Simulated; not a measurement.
**Two states of TiMnF₆**

```xyz
8
Lattice="5.4233 0.0000 0.0000 -2.7116 4.6967 0.0000 0.0000 -3.1311 4.8338" Properties=species:S:1:pos:R:3 pbc="T T T"
Mn    2.7116   -1.5656    2.4169
Ti    0.0000    0.0000    0.0000
F     0.5518    1.5034    1.1732
F     3.8454   -0.2738    1.1732
F    -1.6855    3.4671    1.1732
F     2.1598    0.0622    3.6606
F    -1.1337    1.8394    3.6606
F     4.3972   -1.9015    3.6606
```

Single point with r2SCAN, with U_eff = 1.04 eV on Mn d, U_eff = 4.05 eV on Ti d (all-electron-ortho-atomic projectors). Cutoff 500 eV, PAW datasets, 5×5×5 Γ-centred k mesh, fermi-dirac filling (width 0.1 eV).

State A: no moments (no spin polarisation). State B: Mn1 up (collinear spin).

Problem. Which state is lower, and how do they differ?

Solution. State B is lower by 579.5 meV an atom at zero smearing; in free energy at this smearing B lies -570.3 meV an atom from A.

| state | free energy (meV/atom) | largest moment in a small sphere (μB) | net moment (μB/cell) | gap on mesh (eV) | pressure (GPa) | largest force (eV/Å) |
| --- | --- | --- | --- | --- | --- | --- |
| A | 570.3 | 0.00 | 0.00 | metal | -15.6 | 0.84 |
| B | 0.0 | 4.25 | 5.00 | 1.85 | -10.5 | 1.53 |

Origin: a known structure type with other elements, at an estimated volume, so it need not be a known compound. Caveats: an odd or shifted mesh can miss the band edges, so this level's true gap may be smaller; atoms or cell far from equilibrium; odd electron count without spin polarisation, so a magnetic state may lie lower; the k mesh is coarse if the cell is a metal.

Of two timed runs behind this (inputs of 8 atoms), the shorter took 1.8 min of wall time and the longer 3.8 min, on one thread (processor not recorded). The program was a development build.
